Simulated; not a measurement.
# two structures of LiMg3: a comparison of enthalpies under pressure

Computed with the DFT code, driven from Python.

At the Python prompt:
```pycon
>>> import warnings
>>> import dft as az
>>> import numpy as np
>>> def reo3(A, B, a):
...     return (
...         az.Lattice.cubic(a)
...         .space_group(221)
...         .atom(A, [0, 0, 0])
...         .atom(B, [0.5, 0, 0])
...     )
...
>>> def cu3au(a_site, b_site, a):
...     return (
...         az.Lattice.cubic(a)
...         .space_group(221)
...         .atom(a_site, [0, 0, 0])
...         .atom(b_site, [0, 0.5, 0.5])
...     )
...
>>> def solve(name, crystal, pressure=0.0):
...     calc = (
...         crystal.calculation()
...         .functional("pbesol")
...         .basis(520)  # cutoff of the orbital basis
...         .kpoints(spacing=0.27)  # the mesh must be finer for metals
...         .occupations("fermi_dirac", width=0.1)
...     )
...     calc = calc.relax(force_tolerance=0.02, max_steps=40, cell=True, pressure=pressure)
...     return calc.run()
...
>>> def volume_per_atom(outcome):
...     return abs(np.linalg.det(outcome.lattice.cell_ang)) / len(outcome.lattice.sites)
...
>>> warnings.simplefilter("ignore")
>>> phases = {}
>>> phases["ReO3"] = reo3("Li", "Mg", 4.81)
>>> phases["Cu3Au"] = cu3au("Li", "Mg", 4.41)
>>> # H = E + PV, with 1 eV per cubic angstrom equal to 160.2 GPa
>>> pressures = [0, 15, 30, 45]
>>> enthalpy, volume = {name: [] for name in phases}, {name: [] for name in phases}
>>> for p in pressures:
...     for name, crystal in phases.items():
...         o = solve(name, crystal, pressure=p)
...         volume[name].append(volume_per_atom(o))
...         enthalpy[name].append(o.report["energy_sigma0_ev"] / len(o.lattice.sites) + p * volume[name][-1] / 160.21766)
...
>>> gap = np.array(enthalpy["Cu3Au"]) - np.array(enthalpy["ReO3"])
>>> rows = [(p, va, vb, 1000 * d) for p, va, vb, d in zip(pressures, volume["ReO3"], volume["Cu3Au"], gap)]
>>> print("| P (GPa) | V ReO3 (A^3/atom) | V Cu3Au (A^3/atom) | H(Cu3Au) - H(ReO3) (meV/atom) |")
| P (GPa) | V ReO3 (A^3/atom) | V Cu3Au (A^3/atom) | H(Cu3Au) - H(ReO3) (meV/atom) |
>>> print("| --- | --- | --- | --- |")
| --- | --- | --- | --- |
>>> for row in rows:
...     print(f"| {row[0]:d} | {row[1]:.3f} | {row[2]:.3f} | {row[3]:+.1f} |")
...
| 0 | 33.291 | 21.568 | -610.3 |
| 15 | 21.052 | 16.243 | -1253.6 |
| 30 | 17.459 | 14.000 | -1630.1 |
| 45 | 15.414 | 12.626 | -1919.8 |
>>> crossings = [p0 - g0 * (p1 - p0) / (g1 - g0) for p0, p1, g0, g1 in zip(pressures, pressures[1:], gap, gap[1:]) if g0 * g1 < 0]
>>> print("crossing near", [round(float(p), 1) for p in crossings], "GPa") if crossings else print("no crossing in this range")
no crossing in this range
```

Reading the output:
- At a fixed pressure a relaxation lowers the enthalpy F + PV, while F alone can rise.
- For the metals among these phases the mesh is modest: differences between phases can be off by up to 40 meV an atom.
- Only these two structures are compared, at zero temperature and with their symmetry kept; either may be hypothetical, and another phase may be lower than both. Differences under about 40 meV an atom lie within the error of mesh and functional.
- The cells are prototypes set up for this calculation and needn't exist.
- Wall time of the script: 85 s on 1 thread of Arm Neoverse V1 (shared host), peak memory 0.45 GiB.
